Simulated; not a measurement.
These are results of an electronic-structure code, DFT PBE, scalar-relativistic, plane waves, PAW, not measurements. The screen uses 420 eV, coarse Γ-centred meshes (up to 0.6 Å⁻¹ on the start cell), Gaussian smearing of 0.2 eV, tolerances of 0.08 eV/Å and 0.8 GPa and 16 steps at most, with the symmetry of each start kept. No spin polarisation. Energies are free energies per atom, good to about 0.1 eV/atom between metallic cells, end volumes are rough, and groups of ends are read at 0.1 Å.

The elements of CaLu2Pd3C3 can be put on the sites of a database cell of Y3Al3NiGe2 (P-62m (No. 189)) in more than one way. Two unrelaxed cells with guessed sizes:

First order: Pd on the Y sites, C on the Al sites, Ca on the Ni sites and Lu on the Ge sites.

```
Ca Lu Pd C
1.0
     6.76857    0.00000    0.00000
    -3.38428    5.86175    0.00000
     0.00000    0.00000    4.04910
Ca Lu Pd C
1 2 3 3
Direct
  0.00000 0.00000 0.00000
  0.33333 0.66667 0.50000
  0.66667 0.33333 0.50000
  0.59630 0.00000 0.00000
  0.40370 0.40370 0.00000
  0.00000 0.59630 0.00000
  0.22680 0.00000 0.50000
  0.77320 0.77320 0.50000
  0.00000 0.22680 0.50000
```

Second order: C on the Y sites, Pd on the Al sites, Ca on the Ni sites and Lu on the Ge sites.

```
Ca Lu Pd C
1.0
     6.76857    0.00000    0.00000
    -3.38428    5.86175    0.00000
     0.00000    0.00000    4.04910
Ca Lu Pd C
1 2 3 3
Direct
  0.00000 0.00000 0.00000
  0.33333 0.66667 0.50000
  0.66667 0.33333 0.50000
  0.22680 0.00000 0.50000
  0.77320 0.77320 0.50000
  0.00000 0.22680 0.50000
  0.59630 0.00000 0.00000
  0.40370 0.40370 0.00000
  0.00000 0.59630 0.00000
```

Question: Which choice of sites is favoured after relaxing, and by what margin per atom?

Answer: The first ends lower, by about 0.69 eV/atom. Both keep their space group. The first ends at 15.4 Å³/atom with a = 5.585 Å, c = 5.120 Å. Around Ca lie 6 C at 2.70 Å and 6 Pd at 2.73–2.86 Å; Lu has 3 C at 2.52 Å, 6 Pd at 3.03 Å and 3 Lu at 3.22 Å; Pd is surrounded by 2 Ca at 2.73–2.86 Å, 4 Pd at 2.79 Å, 4 Lu at 3.03 Å and 2 C at 3.17 Å; around C lie 2 C at 1.49 Å, 2 Lu at 2.52 Å, 2 Ca at 2.70 Å and 2 Pd at 3.17 Å. The second ends at 19.2 Å³/atom with a = 7.790 Å, c = 3.284 Å. Around Ca lie 6 Pd at 2.85 Å, 2 Ca at 3.28 Å and 3 C at 3.51 Å; Lu has 3 Pd at 2.74 Å, 6 C at 2.81 Å and 2 Lu at 3.28 Å; Pd has 2 C at 2.03 Å, 2 Lu at 2.74 Å and 2 Ca at 2.85 Å; around C lie 2 Pd at 2.03 Å, 4 Lu at 2.81 Å, 2 C at 3.28 Å and 1 Ca at 3.51 Å.

Both are trial structures, held by their symmetry.

Timing: of two of the runs behind this (PBE cell relaxation; inputs of 9 atoms), the shorter took 7.1 min of wall time and the longer 8.4 min, on one thread of Intel Xeon at 2.5 GHz (Skylake/Cascade Lake). Launch command: `dft run input.yaml --threads 1 --pin off --max-ram 2560MiB --backend cpu --events-out ev --progress --plain --runs-dir out`. The hosts were shared, and the program was a development build.
